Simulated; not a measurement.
## Zr started on a Zn site next to Zr started on a Zn site in zincblende ZnSe, 64 atoms, charge 0

All numbers come from an electronic-structure code (PAW, plane waves, no spin–orbit coupling) at the single k point (¼, ¼, ¼) without its symmetry partners. The atoms were relaxed with PBEsol in a fixed cell; other functionals are single points on those atoms unless said otherwise. The valence top and gap of the host come from its small cell on a dense mesh, with the band extrema sought between the mesh points, lined up by the mean potential, PBEsol gap 1.24 eV, r²SCAN gap 1.94 eV.

Relaxed structure:

```
CELL_PARAMETERS angstrom
11.26675 0.00000 0.00000
0.00000 11.26675 0.00000
0.00000 0.00000 11.26675
ATOMIC_POSITIONS crystal
Zn 0.99968 0.00007 0.99922
Zn 0.00689 0.00729 0.50645
Zn 0.99412 0.50278 0.99828
Zn 0.99605 0.50523 0.50409
Zn 0.50240 0.99460 0.99821
Zn 0.50479 0.99646 0.50415
Zn 0.50074 0.50121 0.00405
Zn 0.24971 0.25019 0.00378
Zn 0.24935 0.75747 0.99651
Zn 0.24520 0.75528 0.50486
Zn 0.75712 0.24963 0.99660
Zn 0.75487 0.24555 0.50489
Zn 0.74984 0.75032 0.00017
Zn 0.74525 0.74562 0.50454
Zn 0.24729 0.99538 0.24804
Zn 0.24874 0.00641 0.74751
Zn 0.24105 0.50742 0.23925
Zn 0.24284 0.50782 0.76822
Zn 0.75157 0.99979 0.25078
Zn 0.75152 0.99862 0.75011
Zn 0.75399 0.50169 0.24982
Zn 0.74488 0.50234 0.74716
Zn 0.99501 0.24783 0.24825
Zn 0.00603 0.24929 0.74746
Zn 0.99935 0.75208 0.25079
Zn 0.99821 0.75197 0.75021
Zn 0.50698 0.24157 0.23930
Zn 0.50752 0.24306 0.76863
Zn 0.50118 0.75451 0.24995
Zn 0.50190 0.74529 0.74715
Zr 0.46796 0.46825 0.47795
Zr 0.28275 0.28290 0.47709
Se 0.12341 0.12395 0.12627
Se 0.13911 0.13963 0.61823
Se 0.11920 0.63328 0.11525
Se 0.12547 0.62466 0.62850
Se 0.63280 0.11965 0.11522
Se 0.62428 0.12587 0.62856
Se 0.62587 0.62639 0.12793
Se 0.61294 0.61336 0.61696
Se 0.37484 0.37535 0.12786
Se 0.37481 0.37496 0.66479
Se 0.37573 0.87529 0.12347
Se 0.37502 0.87581 0.62680
Se 0.87492 0.37609 0.12351
Se 0.87534 0.37551 0.62677
Se 0.87475 0.87522 0.12437
Se 0.87522 0.87559 0.62267
Se 0.38815 0.11214 0.36222
Se 0.37367 0.12104 0.88200
Se 0.35932 0.63654 0.36331
Se 0.37732 0.62953 0.88103
Se 0.87660 0.12255 0.37723
Se 0.87865 0.12472 0.87080
Se 0.87389 0.62790 0.37648
Se 0.87109 0.62594 0.87169
Se 0.11194 0.38852 0.36239
Se 0.12069 0.37435 0.88191
Se 0.12215 0.87703 0.37723
Se 0.12427 0.87894 0.87091
Se 0.63624 0.35971 0.36327
Se 0.62925 0.37780 0.88109
Se 0.62752 0.87431 0.37661
Se 0.62555 0.87148 0.87161
```

Chemical potentials μ are those of reference phases of the elements at zero temperature by the same functional (the usual solids, diamond for C, grey Sn, and the molecules H2, N2, O2, F2, Cl2, Br2 and S8).

| functional | E(defect) − E(host) − Σ nμ + q·E_VBM (eV) | monopole (eV) | alignment (eV) | formation energy at E_F = VBM (eV) | moment (μB) | wall time, shared host |
| --- | --- | --- | --- | --- | --- | --- |
| PBEsol | 1.71 | 0.00 | 0.00 | 1.71 | 0.0 | 22 s on NVIDIA GB200 (relaxation) |
| r²SCAN | 1.70 | 0.00 | 0.00 | 1.70 | 0.0 | 31 s on NVIDIA GB200 |

r²SCAN one-electron levels near the gap (the ten most localised at most), from the host's valence top:

```csv
level (eV),spin,filling,atoms sharing it,element of the atom with most weight
-0.20,down,1.00,46.9,spread
-0.20,up,1.00,47.2,spread
-0.19,up,1.00,46.2,spread
-0.19,down,1.00,46.2,spread
1.69,down,1.00,3.9,Zr
1.85,up,1.00,3.7,Zr
2.19,up,1.00,4.8,Zr
2.20,down,1.00,4.7,Zr
```

The charge may sit partly in a band of the host, at the cell's one k point and not at the band edge; then the formation energy is too high and the charge correction doesn't apply as it stands.

All elements are taken at their own reference at once; growth conditions shift these energies, within the limits that competing phases set.

One k point and a cell of this size can leave errors of several tenths of an eV in such numbers.
